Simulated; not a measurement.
**N started on an O site next to an O vacancy in orthorhombic Pca2_1 HfO2, 95 atoms, charge +1**

Level of theory: DFT, PBEsol, PAW, plane waves.

Command:

```sh
dft run in.yaml --threads 8 --pin off --max-ram 118750MiB --runs-dir r --events-out ev --progress --plain --backend cuda --devices 0, --max-vram 170GiB
```

The input less its lattice and atoms (starting moments on atoms near the defect: 2 μB in all):

```yaml
crystal:
  symmetry: { detect: false }
kpoints:
  mp_grid: { grid: [1, 1, 1], shift: [0.25, 0.25, 0.25] }
hamiltonian:
  xc: pbesol
total_charge: 1
magnetization:
  spin_polarized: true
scf:
  occupations: { method: fermi_dirac, width: 0.01 }
relax:
  f_tol: 0.03
  max_steps: 80
  escape_saddle: false
  adjacent_minimum: "off"
output:
  forces: true
  eigenvalues: true
  populations: true
  charged_corrections: { epsilon: 28 }
```

Start:

```
Hf O N
1.0
    10.45658    0.00000    0.00000
     0.00000   10.03455    0.00000
     0.00000    0.00000   10.08314
Hf O N
32 62 1
Direct
  0.02003 0.13424 0.12589
  0.01136 0.12984 0.62265
  0.01497 0.63597 0.12382
  0.01580 0.63349 0.62569
  0.51565 0.13617 0.12506
  0.51811 0.13220 0.62262
  0.51565 0.63616 0.12389
  0.51399 0.63724 0.62044
  0.48618 0.36625 0.37485
  0.48245 0.36469 0.87388
  0.48421 0.86661 0.37333
  0.48179 0.86674 0.87064
  0.98277 0.36783 0.37634
  0.98135 0.36812 0.87158
  0.98559 0.86515 0.37540
  0.98515 0.86528 0.87308
  0.26797 0.36400 0.12711
  0.26641 0.36805 0.62004
  0.26602 0.86520 0.12308
  0.26431 0.86372 0.62256
  0.76247 0.36615 0.12466
  0.76693 0.36368 0.61979
  0.76763 0.86571 0.12620
  0.76927 0.86323 0.62723
  0.23241 0.13224 0.37351
  0.23523 0.13294 0.87096
  0.23674 0.63425 0.37121
  0.23575 0.63223 0.87458
  0.73160 0.13320 0.37305
  0.73732 0.13319 0.87532
  0.73307 0.63260 0.37136
  0.73559 0.63452 0.87369
  0.18363 0.03486 0.05430
  0.18180 0.03705 0.55911
  0.18354 0.53721 0.05670
  0.18248 0.53736 0.55600
  0.68225 0.03689 0.05536
  0.68448 0.03660 0.55693
  0.68346 0.53470 0.05496
  0.68579 0.53185 0.55657
  0.31420 0.45855 0.30607
  0.31431 0.46065 0.80738
  0.31545 0.96363 0.30424
  0.31860 0.96462 0.80778
  0.81355 0.46357 0.30312
  0.81578 0.46345 0.80644
  0.81861 0.96461 0.30843
  0.81395 0.96697 0.80530
  0.43529 0.46608 0.05580
  0.43178 0.96687 0.05632
  0.43521 0.96456 0.55418
  0.93349 0.46501 0.05353
  0.93660 0.46313 0.55202
  0.93132 0.96336 0.05663
  0.93360 0.96079 0.55540
  0.06471 0.03350 0.30684
  0.06530 0.03597 0.80502
  0.06627 0.53676 0.30512
  0.06451 0.53767 0.80366
  0.56327 0.03550 0.30354
  0.56567 0.03762 0.80576
  0.56355 0.53484 0.30767
  0.56231 0.53322 0.80616
  0.38129 0.23067 0.25016
  0.38414 0.22787 0.74802
  0.38238 0.73066 0.25231
  0.38222 0.73008 0.75047
  0.88105 0.22746 0.24949
  0.88534 0.22884 0.74983
  0.88333 0.72876 0.25130
  0.88169 0.72313 0.74844
  0.13302 0.26890 0.24789
  0.13632 0.27132 0.74958
  0.13578 0.77005 0.24891
  0.13043 0.76890 0.75089
  0.63277 0.27155 0.25082
  0.63597 0.27098 0.75072
  0.62859 0.77087 0.24884
  0.63131 0.76798 0.74810
  0.11851 0.27205 0.50186
  0.11487 0.27154 0.99853
  0.11865 0.77313 0.50307
  0.11752 0.77098 0.99805
  0.61748 0.26948 0.50182
  0.61652 0.26747 0.99746
  0.61923 0.76898 0.50078
  0.61635 0.77179 0.99769
  0.36722 0.22851 0.99904
  0.36897 0.73148 0.49787
  0.36422 0.72948 0.99930
  0.86776 0.23442 0.50223
  0.86759 0.22840 0.00065
  0.86735 0.72967 0.49596
  0.86445 0.72758 0.99674
  0.43358 0.46542 0.55365
```

Steps:

```csv
step,energy less the first (eV),largest force component (eV/Å)
start,0.000,3.137
1,-2.669,0.692
2,-2.961,0.414
3,-3.088,0.221
4,-3.110,0.091
5,-3.112,0.028
6,-3.112,0.028
```

End:

```xyz
95
Lattice="10.4566 0.0000 0.0000 0.0000 10.0346 0.0000 0.0000 0.0000 10.0831" Properties=species:S:1:pos:R:3 pbc="T T T"
Hf    0.1550    1.3757    1.2157
Hf    0.1839    1.3465    6.2987
Hf    0.1613    6.3616    1.2567
Hf    0.1498    6.3966    6.2731
Hf    5.3943    1.3392    1.3001
Hf    5.5032    1.2578    6.4074
Hf    5.4002    6.3617    1.2232
Hf    5.3523    6.2237    6.2637
Hf    5.0921    3.8002    3.7684
Hf    5.0637    3.6412    8.8002
Hf    5.0732    8.6831    3.7637
Hf    5.0493    8.6377    8.8040
Hf   10.3003    3.6857    3.7744
Hf   10.2813    3.6771    8.8056
Hf   10.2657    8.6845    3.7757
Hf   10.2698    8.6962    8.8132
Hf    2.7842    3.7103    1.2484
Hf    2.6629    3.8896    6.4581
Hf    2.7975    8.7027    1.2387
Hf    2.7810    8.6908    6.2815
Hf    8.0112    3.6852    1.2612
Hf    8.0230    3.6618    6.2973
Hf    8.0129    8.7030    1.2525
Hf    8.0063    8.6553    6.3093
Hf    2.3300    1.2600    3.7133
Hf    2.4412    1.3256    8.8105
Hf    2.4564    6.3896    3.7451
Hf    2.4135    6.4053    8.8242
Hf    7.6627    1.3423    3.7708
Hf    7.7022    1.3315    8.8594
Hf    7.6786    6.3787    3.7585
Hf    7.6670    6.3548    8.8148
O     1.9102    0.3579    0.5518
O     1.9469    0.3976    5.5670
O     1.9080    5.3799    0.5496
O     1.8949    5.4860    5.5771
O     7.1421    0.3772    0.5888
O     7.1817    0.3122    5.6037
O     7.1553    5.3777    0.5479
O     7.1291    5.3143    5.5454
O     3.3236    4.7146    2.9963
O     3.2794    4.6475    8.2577
O     3.3049    9.6593    3.0464
O     3.3267    9.6625    8.0978
O     8.5541    4.6679    3.0739
O     8.5394    4.6632    8.0900
O     8.5433    9.6771    3.0805
O     8.5253    9.6606    8.1264
O     4.5642    4.6317    0.5648
O     4.5422    9.6795    0.5387
O     4.4804    9.8112    5.5103
O     9.7652    4.6715    0.5350
O     9.7820    4.6473    5.6040
O     9.7510    9.6982    0.5357
O     9.7821    9.6687    5.6129
O     0.6792    0.3525    3.0406
O     0.7069    0.3360    8.0994
O     0.7007    5.3851    3.0794
O     0.7423    5.3285    8.0339
O     5.9457    0.3329    3.0610
O     5.9598    0.3175    8.1474
O     5.9488    5.4122    3.0345
O     5.9080    5.3476    8.1250
O     3.9947    2.2773    2.7662
O     3.9603    2.2755    7.4413
O     4.0214    7.3337    2.5020
O     3.9775    7.2872    7.5373
O     9.2400    2.3094    2.5244
O     9.2359    2.2899    7.5704
O     9.2301    7.3254    2.5235
O     9.2271    7.3094    7.5731
O     1.3750    2.7100    2.4990
O     1.3529    2.6711    7.5936
O     1.3886    7.7406    2.5069
O     1.3675    7.7402    7.5478
O     6.6360    2.7145    2.5223
O     6.6517    2.6867    7.5897
O     6.6263    7.7336    2.5078
O     6.6006    7.6916    7.5528
O     1.3600    2.7433    5.0376
O     1.2234    2.7176   10.0725
O     1.2241    7.7812    5.0293
O     1.2169    7.7223   10.0723
O     6.3634    2.6005    5.0347
O     6.4402    2.6995    0.0070
O     6.4332    7.6888    5.0407
O     6.4541    7.7307   10.0747
O     3.8357    2.2900    0.0314
O     3.8384    7.3618    5.0338
O     3.8419    7.3180   10.0682
O     9.0837    2.3076    5.0418
O     9.0676    2.3259    0.0056
O     9.0636    7.3178    5.0400
O     9.0606    7.3289    0.0039
N     4.4418    4.4556    5.6015
```

Self-consistency was reached.

Time: 11 s of wall time on one NVIDIA GB200 with 8 processor threads, on a host shared with other runs; peak host memory 2.3 GiB.

Q: How much energy did the relaxation gain, and which atom moved most?

A: 3.11 eV in 6 steps, from a start with small random displacements; atom 18 (Hf) moved 0.31 Å, the median atom 0.04 Å (drift of the whole cell removed).

The moment started at 2 μB and ended at 0.0 μB; no other spin state is shown. The program warned that the state may not be the lowest. The one k point has no symmetry partners, which can distort the end along one axis.
